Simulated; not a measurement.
This trial cell of SiSn7 was written down by chemical analogy (P-43m, No. 215). Its size is a guess.

```cif
data_structure
_symmetry_space_group_name_H-M 'P-43m'
_symmetry_Int_Tables_number 215
_cell_length_a 6.3500
_cell_length_b 6.3500
_cell_length_c 6.3500
_cell_angle_alpha 90.000
_cell_angle_beta 90.000
_cell_angle_gamma 90.000
_cell_volume 256.05
loop_
_atom_site_label
_atom_site_type_symbol
_atom_site_symmetry_multiplicity
_atom_site_Wyckoff_symbol
_atom_site_fract_x
_atom_site_fract_y
_atom_site_fract_z
_atom_site_occupancy
Si1 Si 1 a 0.00000 0.00000 0.00000 1
Sn1 Sn 3 c 0.00000 0.50000 0.50000 1
Sn2 Sn 4 e 0.25000 0.75000 0.75000 1
```

Theory: DFT PBE, scalar-relativistic, plane waves, PAW. Cutoff 420 eV, Gaussian smearing, Γ-centred meshes. Cell and atoms relax first on a coarse mesh, the cell is then made exact in the group found at 0.06 to 0.08 Å, and last on a converged mesh; the steps can't lower the symmetry of their start. No spin polarisation.

A guess keeps its type if space group and coordination stay and the shape of the cell changes little (axis ratios within about 15 %, angles within 6°); the volume may change.

Question: Will the relaxed cell still be of the starting type?

Answer: It keeps its type. The symmetry stays P-43m (No. 215). The volume per atom grows by 7.5 %, from 32.0 to 34.4 Å³. The shortest distance goes from 2.75 Å (Si–Sn and Sn–Sn) to 2.69 Å (Si–Sn). Counting neighbours within 15 % of an atom's shortest distance, the start has Si 4, Sn 4 and the end Si 4, Sn 4.

The zero of energy is the elements' standard structures at the same level; no fitted shifts are applied. The references include grey tin.

Question: At what energy does it end?

Answer: +0.06 eV/atom. It can't be a ground state, since the elements alone are lower.

The last run used a 6×6×6 mesh for its 8-atom cell and Gaussian smearing of 0.10 eV. A later test with randomly moved atoms came back to the same energy, though modes that don't fit the test's cell weren't probed.

Run times: of two of the runs behind this (PBE cell relaxation; inputs of 8 atoms), the shorter took 36 s of wall time and the longer 2 min, on one thread of Intel Xeon Platinum 8259CL (Skylake/Cascade Lake). Launch command: `dft run input.yaml --threads 1 --pin off --max-ram 2560MiB --backend cpu --events-out ev --progress --plain --runs-dir out`. The hosts were shared, and the program was a development build.
